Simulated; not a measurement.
All numbers below come from an electronic-structure code, DFT PBE, scalar-relativistic, plane waves, PAW. All cells share a 420 eV cutoff and Γ-centred k meshes spaced about 0.3 Å⁻¹ or finer (0.25 for metals, 2π included). Collinear spin in cells that started with moments and kept them past the coarse steps, no spin elsewhere.

All energies are static (0 K, no zero-point motion). All come from trial cells, and lower structures may exist.

Question: Which of these relaxed structures of Zr₂BeS₄ is the lowest in energy?
A.

```
CELL_PARAMETERS angstrom
3.53436 0.00000 0.00000
-1.76718 3.06085 0.00000
0.00000 0.00000 13.13719
ATOMIC_POSITIONS crystal
Zr 0.33333 0.66667 0.74983
Zr 0.00000 0.00000 0.25672
Be 0.33333 0.66667 0.53614
S 0.33333 0.66667 0.38328
S 0.00000 0.00000 0.60290
S 0.00000 0.00000 0.86220
S 0.33333 0.66667 0.14294
```

B.

```
CELL_PARAMETERS angstrom
6.03523 0.00000 0.00000
0.00000 3.56391 0.00000
-0.08550 0.00000 6.18602
ATOMIC_POSITIONS crystal
Zr 0.99695 0.00000 0.97967
Zr 0.98853 0.50000 0.47048
Be 0.60396 0.50000 0.81673
S 0.23776 0.00000 0.31582
S 0.25326 0.50000 0.80724
S 0.70712 0.00000 0.64574
S 0.72243 0.50000 0.13432
```

C.

```
CELL_PARAMETERS angstrom
3.50411 0.00000 0.00000
-1.75206 3.03465 0.00000
0.00000 0.00000 12.52251
ATOMIC_POSITIONS crystal
Zr 0.00000 0.00000 0.26001
Zr 0.00000 0.00000 0.73999
Be 0.00000 0.00000 0.50000
S 0.33333 0.66667 0.40103
S 0.66667 0.33333 0.59897
S 0.66667 0.33333 0.86160
S 0.33333 0.66667 0.13840
```

Answer: B. It has space group Pm (No. 6); the next, A, with space group P3m1 (No. 156), lies 55 meV/atom higher. Largest moments: B no spin, A 0.3 μB, C no spin. Counting S atoms around Be and Zr (those within 1.25 times the shortest such distance or 1.15 times the sum of covalent radii; a plus sign parts nearer from farther groups; a slash parts the counts of unlike sites), the lowest has Zr 6, Be 4 and the next has Zr 3+3/6, Be 1+3.

Weakly bound directions are ill-defined at this level, which has no dispersion term (P3m1, P-3m1), and this can change margins and order among such cells. A magnetic state wasn't ruled out in cells without spin, among them P-3m1. Another magnetic order may lie lower. With atoms moved at random, Pm came back. Without a clear test, and held by symmetry: P3m1 and P-3m1.

Some structure types and database cells were kept out of the candidates from the start, so a known form may be missing.

Run times: 6 of the runs behind this (PBE cell relaxation; inputs of 7 atoms) needed 9.5 s to 7.2 min of wall time each (median 85 s), on one thread of Arm Neoverse V1. Launch command: `dft run input.yaml --threads 1 --pin off --max-ram 2560MiB --backend cpu --events-out ev --progress --plain --runs-dir out`. The hosts were shared, so the times are rough. The program was a development build.
